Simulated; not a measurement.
The elements of this relaxed trial crystal are hidden behind letters.

```
lattice vectors (Å)
   2.5216   -4.3040    0.0000
   2.5216    4.3040    0.0000
   0.0000    0.0000    8.8918
fractional positions
X 0.0000 0.5000 0.2485
X 0.5000 0.0000 0.7515
X 0.0000 0.0000 0.5000
Z 0.5000 0.5000 0.0000
Q 0.6546 0.8390 0.2442
Q 0.1610 0.3454 0.7558
Q 0.3454 0.1610 0.2442
Q 0.8390 0.6546 0.7558
Q 0.1563 0.8437 0.0000
Q 0.6554 0.3446 0.5000
Q 0.8437 0.1563 0.0000
Q 0.3446 0.6554 0.5000
```

Computed with DFT PBE, scalar-relativistic, plane waves, PAW. The final run on the 12-atom cell used 420 eV, a Γ-centred 10×10×4 mesh, 0.10 eV smearing and no spin polarisation.

```
Space group                                 : C222 (No. 21)
Conventional cell                           : a = 5.043 Å, b = 8.608 Å, c = 8.892 Å
Volume per atom                             : 16.08 Å³
Density                                     : 4.70 g/cm³
Energy over the elements                    : −0.54 eV/atom
Gap on the 10×10×4 mesh of the 12-atom cell : 0 eV (a metal)
```

Energies are uncorrected and count from the elements' standard states at the same level.

Question: X is a d-block element of period 5, Z is a d-block element of period 4 and Q is a p-block element of period 3. Which elements are they?

Answer: X = Zr, Z = Ti, Q = Si, so the formula is Zr3TiSi8. Density times volume gives a mean mass of 4.70 × 16.08/1.6605 = 45.5 u per atom, and this set has 45.5 u. Zr on a site of symmetry 2 has 10 Si at 2.67–2.95 Å, 2 Ti at 3.33 Å and 2 Zr at 3.35 Å; around Ti lie 4 Si at 2.63 Å, 6 Si at 2.86–2.96 Å and 4 Zr at 3.33 Å; around Si on a site of symmetry 1 lie 3 Si at 2.58–2.72 Å, 1 Ti at 2.63 Å, 4 Zr at 2.73–2.95 Å, 2 Si at 2.95–3.01 Å and 4 Si at 3.30–3.39 Å; 3 more sites not described. Other sets within the hints have nearly the same mass, so mass alone doesn't settle it; this one was computed.

A structure relaxed within its symmetry needn't be a true minimum.

Wall time of the runs with 12 atoms in the input, where recorded: PBE single point (2 runs), 5.1 to 20 s each; PBE cell relaxation (2 runs), 33 s to 4.2 min each. They ran on 4 threads of Intel Xeon at 2.5 GHz (Skylake/Cascade Lake). Launch command: `dft run input.yaml --threads 4 --pin off --max-ram 8192MiB --backend cpu --events-out ev --progress --plain --runs-dir out`. The times give a sense of scale, and aren't a controlled comparison. The hosts were shared, and the program was a development build.
